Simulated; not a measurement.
All numbers below come from DFT PBE, scalar-relativistic, plane waves, PAW. Settings: cutoff 420 eV, Γ-centred meshes spaced at most about 0.3 Å⁻¹, and about 0.25 Å⁻¹ or finer for metals (2π included), Gaussian smearing. No spin polarisation.

These are static total energies at zero pressure.

**Question.** Order these relaxed structures of TiSi₄Ni₃ by energy, lowest first, with the energy over the lowest of them.
A.

Space group Pm (No. 6). a = 4.614 Å, b = 3.772 Å, c = 5.897 Å, α = 90.00°, β = 95.48°, γ = 90.00°
```
atom  site  symmetry       x       y       z
  Ti    1a         m  0.2271  0.0000  0.7237
  Si    1b         m  0.3791  0.5000  0.4368
  Si    1a         m  0.7124  0.0000  0.5009
  Si    1a         m  0.7076  0.0000  0.0259
  Si    1b         m  0.1270  0.5000  0.0021
  Ni    1b         m  0.8881  0.5000  0.3391
  Ni    1a         m  0.2432  0.0000  0.2166
  Ni    1b         m  0.7156  0.5000  0.7548
```

B.

Space group P4mm (No. 99). a = 4.481 Å, b = 4.481 Å, c = 5.010 Å, α = 90.00°, β = 90.00°, γ = 90.00°
```json
{"atom": "Ti", "site": "1b", "symmetry": "4mm", "x": "0.5000", "y": "0.5000", "z": "0.6160"}
{"atom": "Si", "site": "1a", "symmetry": "4mm", "x": "0.0000", "y": "0.0000", "z": "0.1865"}
{"atom": "Si", "site": "1b", "symmetry": "4mm", "x": "0.5000", "y": "0.5000", "z": "0.1116"}
{"atom": "Si", "site": "2c", "symmetry": "2mm.", "x": "0.5000", "y": "0.0000", "z": "0.8633"}
{"atom": "Ni", "site": "1a", "symmetry": "4mm", "x": "0.0000", "y": "0.0000", "z": "0.6751"}
{"atom": "Ni", "site": "2c", "symmetry": "2mm.", "x": "0.5000", "y": "0.0000", "z": "0.3421"}
```

**Answer.** A (0 meV/atom), B (12 meV/atom). Counting Si atoms around Ni and Ti (those within 1.25 times the shortest such distance or 1.15 times the sum of covalent radii, 1.27 where that leaves under three; a plus sign parts nearer from farther groups; a slash parts the counts of unlike sites): A has Ti 7+1, Ni 6/5+2/7; B has Ti 6, Ni 6. A holds Si–Si chains (shortest 2.44 Å); in B the shortest Si–Si distance is 2.56 Å, near bonding range too. Both come from invented guesses.

For metals, differences of a few meV/atom aren't resolved. Cells relaxed within their symmetry can be saddle points. Some types were kept out of the candidates beforehand, so the set may lack a known form.
